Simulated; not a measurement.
GdMg3 (AuCu3-type structure)

The computed numbers are results of PBE+U (U_eff = 6 eV on Gd 4f), scalar-relativistic (collinear spin) in a plane-wave PAW code at 420 eV, Γ-centred 6×6×6 mesh, 0.05 eV Gaussian smearing. The datasets are the program's generated set soft_2.

```
Gd Mg
1.0
     4.69705    0.00000    0.00000
     0.00000    4.69705    0.00000
     0.00000    0.00000    4.69705
Gd Mg
1 3
Direct
  0.00000 0.00000 0.00000
  0.00000 0.50000 0.50000
  0.50000 0.50000 0.00000
  0.50000 0.00000 0.50000
```

The start was a prototype's sites filled with these elements. The Crystallography Open Database lists the compound in space group Fm-3m, so this is a trial structure.

The geometry is fixed. Moments are started on Gd in several ways. q is the propagation vector of an order in a doubled cell, in units of this cell's reciprocal vectors; doubled cells take an equivalent mesh or are counted from a ferromagnetic run in the same cell, unless said otherwise. Energies count from the first row, the state in which the cell was relaxed.

The starts:
- ferromagnetic
- no spin polarisation
- antiparallel, q = (0, 0, 1/2)
- antiparallel, q = (0, 1/2, 1/2)
- antiparallel, q = (1/2, 1/2, 1/2)

(1) Which start ends lowest?

Answer:

(1) Lowest: antiparallel, q = (1/2, 1/2, 1/2).

```json
{"start": "ferromagnetic", "largest typed moment (μB)": "8.08*", "ΔE (meV/atom)": "0.0", "gap on the mesh (eV)": "metal", "P (GPa)": "0.0", "final spin moments (μB)": "Gd 7.34; Mg 0.05"}
{"start": "no spin polarisation", "largest typed moment (μB)": "0.00", "ΔE (meV/atom)": "3185.7", "gap on the mesh (eV)": "metal", "P (GPa)": "1.1", "final spin moments (μB)": "none"}
{"start": "antiparallel, q = (0, 0, 1/2)", "largest typed moment (μB)": "7.00*", "ΔE (meV/atom)": "7.8", "gap on the mesh (eV)": "metal", "P (GPa)": "0.0", "final spin moments (μB)": "Gd 7.28, -7.28"}
{"start": "antiparallel, q = (0, 1/2, 1/2)", "largest typed moment (μB)": "7.00*", "ΔE (meV/atom)": "0.7", "gap on the mesh (eV)": "metal", "P (GPa)": "0.0", "final spin moments (μB)": "Gd 7.34, -7.34"}
{"start": "antiparallel, q = (1/2, 1/2, 1/2)", "largest typed moment (μB)": "7.00*", "ΔE (meV/atom)": "-20.1", "gap on the mesh (eV)": "metal", "P (GPa)": "0.0", "final spin moments (μB)": "Gd 7.54, -7.54"}
```

A star marks runs that didn't start from the typed moments alone: they went on from the state of an earlier run.

The program noted a lower state or an instability beside: antiparallel, q = (0, 0, 1/2); antiparallel, q = (0, 1/2, 1/2). The lower rows of the table may be what it saw.

The row without spin polarisation prices the pairing of the open shell's electrons, in one of several fillings that the shell can take under U, not a magnetic ordering energy.

Only orders that fit these small cells were tried, so the real crystal's order may be another.

These numbers lack spin–orbit coupling. Site moments are of spin, integrated over atomic spheres.

Time and hardware: 7 of the runs behind this (inputs of 4 to 8 atoms) took 4.8 s to 3.5 min of wall time each (median 10 s), on 2 threads of Arm Neoverse V2. Launch command: `dft run input.yaml --threads 2 --pin off --max-ram 2662MiB --backend cpu --events-out ev --progress --plain --runs-dir out`. The hosts were shared, so the times are rough. The program was a development build.
